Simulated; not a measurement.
Level of theory: DFT PBE, scalar-relativistic, plane waves, PAW. All cells share a 420 eV cutoff and Γ-centred k meshes spaced about 0.3 Å⁻¹ or finer (0.25 for metals, 2π included). No spin polarisation.

Relaxed structures of Nb2Sb3F, with energies over the first row. Coordination counts Nb or Sb atoms around F (for each partner element, those within 1.25 times its shortest distance or 1.15 times the sum of covalent radii, where it is the nearest in units of that sum or under 1.3).

```csv
#,form,sites,V (Å³/atom),coordination,ΔE (meV/atom)
1,P-1,"Nb 2i; Sb 2i, 1f; F 1g",20.3,F 2,0
2,Pmm2,"Nb 1b, 1a; Sb 1c, 1c, 1d; F 1d",24.7,F 2,80
```

A further structure, relaxed alike:

```yaml
crystal:
  lattice:
    - [0.00000, 5.37843, 3.22962]
    - [4.20801, 0.00000, 3.22962]
    - [4.20801, 5.37843, 0.00000]
  atoms:
    - { symbol: Nb, position: [0.49075, 0.21130, 0.78870] }
    - { symbol: Nb, position: [0.21130, 0.49075, 0.50925] }
    - { symbol: Sb, position: [0.69973, 0.69973, 0.30027] }
    - { symbol: Sb, position: [0.57967, 0.57967, 0.92033] }
    - { symbol: Sb, position: [0.07967, 0.07967, 0.42033] }
    - { symbol: F, position: [0.13102, 0.13102, 0.86898] }
```

Q: Place it among the others.

A: It is the highest, 169 meV/atom above row 1, with space group Fmm2 (No. 42) and 24.4 Å³/atom. Counting Nb or Sb atoms around F, this cell and row 1 both have F 2. Around Nb lie 1 F at 2.07 Å, 5 Sb at 2.71–2.98 Å and 1 Nb at 3.01 Å; Sb on a site of symmetry mm2 has 2 Nb at 2.71 Å, 1 F at 2.79 Å and 4 Sb at 3.50 Å; around Sb on a site of symmetry 2 lie 4 Nb at 2.83–2.98 Å, 2 Sb at 3.23 Å, 2 F at 3.43 Å and 2 Sb at 3.50 Å; F is surrounded by 2 Nb at 2.07 Å, 1 Sb at 2.79 Å and 4 Sb at 3.43 Å.

No dispersion correction is applied, so the spacing and binding between layers, chains or molecules are poorly described (Pmm2), and this can change margins and order among such cells. These runs have no spin–orbit coupling, which can matter for Sb. A magnetic state wasn't ruled out in cells without spin, among them Fmm2. With atoms moved at random, row 1 came back. Row 2 and the further cell had no clear such test and can be saddle points.

Wall times, where recorded: PBE cell relaxation (3 runs, 6 atoms), 6 to 13 min each on one thread; PBE phonon run, 28 min on 3 threads. They ran on Intel Xeon Platinum 8259CL (Skylake/Cascade Lake). Launch command of the longest: `dft run input.yaml --threads 3 --pin off --max-ram 7680MiB --backend cpu --events-out ev --progress --plain --runs-dir out`. The times give a sense of scale, and aren't a controlled comparison. The hosts were shared, so the times are rough. The program was a development build.
